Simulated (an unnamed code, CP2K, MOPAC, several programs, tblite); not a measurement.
Energy against volume for an ordered 4-atom cell of InBAs2 on the zincblende lattice (R3m), at fixed shape and fractional coordinates, computed by several methods (PBE and r2SCAN, where shown, with plane waves in the unnamed code); the cell shown is that of r2SCAN. With free coordinates or axes held, a curve is too stiff, and on another method's shape its minimum isn't the method's own volume. The symmetry is R3m (No. 160, trigonal); a = 3.839 Å, c = 19.545 Å in the conventional setting, 20.79 Å³ an atom. B is surrounded by 4 As at 2.05–2.31 Å; In is surrounded by 4 As at 2.53–2.62 Å; As is surrounded by 3 B at 2.31 Å and 1 In at 2.62 Å; As is surrounded by 1 B at 2.05 Å and 3 In at 2.53 Å. Computed, not measured; no magnetism was allowed, and whether the structure is a known phase isn't checked. Energies count from each curve's lowest point; fits are third-order Birch-Murnaghan.

Space group R3m:H (No. 160). a = 3.839 Å, b = 3.839 Å, c = 19.545 Å, α = 90.00°, β = 90.00°, γ = 120.00°
```json
{"atom": "B", "site": "3a", "symmetry": "3m", "x": "0.0000", "y": "0.0000", "z": "0.0026"}
{"atom": "In", "site": "3a", "symmetry": "3m", "x": "0.3333", "y": "0.6667", "z": "0.1697"}
{"atom": "As", "site": "3a", "symmetry": "3m", "x": "0.3333", "y": "0.6667", "z": "0.3036"}
{"atom": "As", "site": "3a", "symmetry": "3m", "x": "0.0000", "y": "0.0000", "z": "0.1074"}
```

**Question.** r2SCAN, on the shape of its own relaxed cell, gives
```csv
V (Å³/atom),E (meV/atom)
19.546,21.95
20.169,5.43
20.793,0.00
21.417,4.12
22.041,16.41
```
What equilibrium volume and bulk modulus follow?

**Answer.** V₀ = 20.82 Å³ an atom and B₀ = 81 GPa.

light PBE (260 eV and a coarse mesh), on the shape of the cell shown:
```tsv
V (Å³/atom)	E (meV/atom)
19.130	73.34
19.962	27.11
20.793	7.71
21.625	0.00
22.457	10.23
23.288	34.78
```
The points scatter about the fit by more than 0.3 meV an atom, since at so low a cutoff the number of plane waves jumps with the volume, so no fit is quoted.

GFN2-xTB (tblite), on the shape of the cell shown, as a cluster of 108 atoms at the zone centre:

| V (Å³/atom) | E (meV/atom) |
| --- | --- |
| 18.298 | 228.67 |
| 19.546 | 96.44 |
| 20.793 | 26.24 |
| 22.041 | 0.00 |
| 23.288 | 4.82 |

V₀ = 22.42 Å³ an atom and B₀ = 64 GPa.

PBE/DZVP (CP2K), on the shape of the cell shown:
```
V (Å³/atom)  E (meV/atom)
     18.298        153.33
     19.546         53.18
     20.793          6.39
     22.041          0.00
     23.288         22.82
```
V₀ = 21.65 Å³ an atom and B₀ = 72 GPa.

**Question.** PM7 (MOPAC), on the shape of the cell shown, as a cluster of 108 atoms at the zone centre, gives

| V (Å³/atom) | E (meV/atom) |
| --- | --- |
| 18.298 | 38.64 |
| 19.546 | 0.00 |
| 20.793 | 38.35 |
| 22.041 | 129.04 |
| 23.288 | 259.34 |

What equilibrium volume and bulk modulus follow?

**Answer.** V₀ = 19.48 Å³ an atom and B₀ = 153 GPa.

Wall time of the runs, where recorded: PBE single point in the unnamed code (6 runs, 4 atoms), 1.1 to 1.6 s each on 2 threads; r2SCAN single point in the unnamed code (5 runs, 4 atoms), 8.7 to 12 s each on 2 threads. They ran on Arm Neoverse V1. The hosts were shared with other jobs. The unnamed code was a development build.
